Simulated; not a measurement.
Computed with an electronic-structure code, DFT PBE, scalar-relativistic, plane waves, PAW. Settings: cutoff 420 eV, Γ-centred meshes spaced at most about 0.3 Å⁻¹ (2π included), Gaussian smearing. No spin polarisation.

Each guess is relaxed in cell and atoms at zero pressure, on a coarse mesh first where it starts far from rest and then on a converged one. The steps can't lower the symmetry of the start, but it can rise. Energies are static (0 K, no zero-point motion).

Two unrelaxed guesses for SnGe₅O₆:

A.

Space group Cmm2 (No. 35). a = 5.087 Å, b = 15.260 Å, c = 4.609 Å, α = 90.00°, β = 90.00°, γ = 90.00°
| atom | site | symmetry | x | y | z |
| --- | --- | --- | --- | --- | --- |
| Sn | 2a | mm2 | 0.0000 | 0.0000 | 0.2354 |
| Ge | 4e | m.. | 0.5000 | 0.1667 | 0.2354 |
| Ge | 2b | mm2 | 0.5000 | 0.0000 | 0.7646 |
| Ge | 4e | m.. | 0.0000 | 0.1667 | 0.7646 |
| O | 8f | 1 | 0.2500 | 0.0833 | 0.0000 |
| O | 4c | ..2 | 0.7500 | 0.2500 | 0.0000 |

B.

Space group P4mm (No. 99). a = 3.597 Å, b = 3.597 Å, c = 13.827 Å, α = 90.00°, β = 90.00°, γ = 90.00°
| atom | site | symmetry | x | y | z |
| --- | --- | --- | --- | --- | --- |
| Sn | 1a | 4mm | 0.0000 | 0.0000 | 0.7451 |
| Ge | 1a | 4mm | 0.0000 | 0.0000 | 0.0785 |
| Ge | 1a | 4mm | 0.0000 | 0.0000 | 0.4118 |
| Ge | 1b | 4mm | 0.5000 | 0.5000 | 0.2549 |
| Ge | 1b | 4mm | 0.5000 | 0.5000 | 0.5882 |
| Ge | 1b | 4mm | 0.5000 | 0.5000 | 0.9215 |
| O | 2c | 2mm. | 0.5000 | 0.0000 | 0.0000 |
| O | 2c | 2mm. | 0.5000 | 0.0000 | 0.3333 |
| O | 2c | 2mm. | 0.5000 | 0.0000 | 0.6667 |

Problem. Where do they end, and which end is lower?

Solution. A ends lower, by 6 meV/atom. A: Cmm2 at 14.9 Å³/atom → Cmm2 at 15.8 Å³/atom; B: P4mm at 14.9 Å³/atom → P4mm at 15.7 Å³/atom. Counting O atoms around Ge and Sn (those within 1.25 times the shortest such distance or 1.15 times the sum of covalent radii, 1.27 where that leaves under three), the end of A and the end of B both have Sn 4, Ge 4. End of A. Conventional cell: a = 5.184 Å, b = 15.552 Å, c = 4.699 Å. Sn has 4 O at 2.25 Å; Ge on a site of symmetry m is surrounded by 4 O at 2.07–2.09 Å; around O on a site of symmetry 1 lie 3 Ge at 2.07–2.10 Å, 1 Sn at 2.25 Å and 4 O at 2.55–2.65 Å; 3 more sites not described. End of B. Conventional cell: a = 3.670 Å, c = 13.983 Å. Sn has 4 O at 2.21 Å; Ge on its first site has 4 O at 2.10 Å; O on its first site has 4 Ge at 2.10 Å and 4 O at 2.59 Å; 6 more sites not described.

Ends held by symmetry can be saddle points. Weakly bound directions are ill-defined at this level, which has no dispersion term (Cmm2, P4mm), and this can change margins and order among such cells.
